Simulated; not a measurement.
The elements of this relaxed trial crystal are hidden behind letters.

```
lattice vectors (Å)
   2.8058    0.0000    0.0000
   0.0000    4.0414    0.0000
   0.0000    0.0000    8.4472
fractional positions
X 0.0000 0.0000 0.8288
X 0.5000 0.5000 0.0000
X 0.0000 0.0000 0.1712
X 0.5000 0.5000 0.3419
X 0.5000 0.5000 0.6581
Z 0.0000 0.0000 0.5000
Q 0.0000 0.5000 0.1694
Q 0.5000 0.0000 0.3508
Q 0.0000 0.5000 0.5000
Q 0.5000 0.0000 0.6492
Q 0.0000 0.5000 0.8306
Q 0.5000 0.0000 0.0000
```

Level of theory: DFT PBE, scalar-relativistic, plane waves, PAW. Settings of the last relaxation (12-atom cell): 420 eV, 10×8×4 k points, Gaussian smearing of 0.02 eV, no spin polarisation.

* Space group: Pmmm (No. 47)
* Conventional cell: a = 2.806 Å, b = 4.041 Å, c = 8.447 Å
* Volume per atom: 7.98 Å³
* Density: 3.98 g/cm³
* Formation energy: −0.803 eV/atom
* Gap on the 10×8×4 mesh of the 12-atom cell: 2.16 eV

Energies are uncorrected and count from the elements' standard states at the same level.

Q: X is a p-block element of period 3, Z is a p-block element of period 2 and Q is a p-block element of period 2. Which elements are they?

A: X = Al, Z = B, Q = N, so the formula is Al5BN6. Density times volume gives a mean mass of 3.98 × 7.98/1.6605 = 19.1 u per atom, and this set has 19.1 u. Among the elements that the hints allow, noble gases aside, only these give it. Al on a site of symmetry mm2 has 6 N at 2.02–2.07 Å; around B lie 4 N at 1.89 Å and 2 N at 2.02 Å; N on a site of symmetry mm2 is surrounded by 6 Al at 2.00–2.02 Å; 5 more sites not described.

Kohn–Sham gaps at this level usually fall short of measured ones. Symmetry constrained the relaxation, so the result can be a saddle point. Another cell of Al5BN6 relaxed alike, in P-6m2, lies 104 meV/atom lower, so this cell isn't the stable form at this level.

Wall time of the runs with 12 atoms in the input, where recorded: PBE single point (2 runs), 8.6 to 37 s each; PBE cell relaxation (3 runs), 86 s to 2 min each. They ran on one thread of Intel Xeon Platinum 8259CL (Skylake/Cascade Lake). Launch command: `dft run input.yaml --threads 1 --pin off --max-ram 2560MiB --backend cpu --events-out ev --progress --plain --runs-dir out`. This isn't a like-for-like benchmark. The hosts were shared, and the program was a development build.
